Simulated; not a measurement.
Method: DFT PBE, scalar-relativistic, plane waves, PAW. All cells share a 420 eV cutoff and Γ-centred k meshes spaced at most about 0.3 Å⁻¹ (2π included). No spin polarisation.

Temperature and zero-point effects are left out.

Two forms of BeCd3Te4 were relaxed alike.

A.

```xyz
8
Lattice="4.4719 0.0000 0.0000 0.0000 9.0051 0.0000 0.0000 0.0000 6.4279" Properties=species:S:1:pos:R:3 pbc="T T T"
Be    2.2360    4.5026    3.2678
Cd    0.0000    2.4405    0.0102
Cd    2.2360    0.0000    3.2027
Cd    0.0000    6.5646    0.0102
Te    2.2360    2.4824    4.6749
Te    0.0000    0.0000    1.4678
Te    2.2360    6.5227    4.6749
Te    0.0000    4.5026    1.9752
```

B.

```xyz
8
Lattice="4.4940 0.0000 0.0000 -2.2470 3.8919 0.0000 0.0000 0.0000 14.9889" Properties=species:S:1:pos:R:3 pbc="T T T"
Be    0.0000    0.0000   14.9453
Cd    2.2470    1.2973    3.4955
Cd    2.2470    1.2973   11.3858
Cd    0.0000    0.0000    7.4452
Te    2.2470    1.2973    0.6469
Te    2.2470    1.2973    8.5531
Te    0.0000    0.0000    4.6102
Te    0.0000    0.0000   12.4979
```

Problem. Which would you expect to be lower, and how large is the difference?

Solution. A is lower, by 44 meV/atom. A has Be and Cd ordered on zinc blende sites, space group Pmm2 (No. 25), 32.4 Å³/atom and a gap of 0.96 eV on its mesh; B has Be and Cd ordered on wurtzite sites, space group P3m1 (No. 156), 32.8 Å³/atom and a gap of 0.89 eV. Counting Te atoms around Be and Cd (those within 1.25 times the shortest such distance or 1.15 times the sum of covalent radii; a plus sign parts nearer from farther groups), A has Be 4, Cd 4 and B has Be 1+3, Cd 4. Both come from invented guesses. The lowest form computed isn't among them: it has Be and Cd ordered on wurtzite sites, space group Pmn2_1 (No. 31), 32.2 Å³/atom and lies 17 meV/atom below the best shown.

These runs have no spin–orbit coupling, which can matter for Te. Kohn–Sham gaps at this level usually fall short of measured ones. The missing spin–orbit coupling can work the other way here. Cells relaxed within their symmetry can be saddle points. Some structure types and database cells were kept out of the candidates from the start, so a known form may be missing.
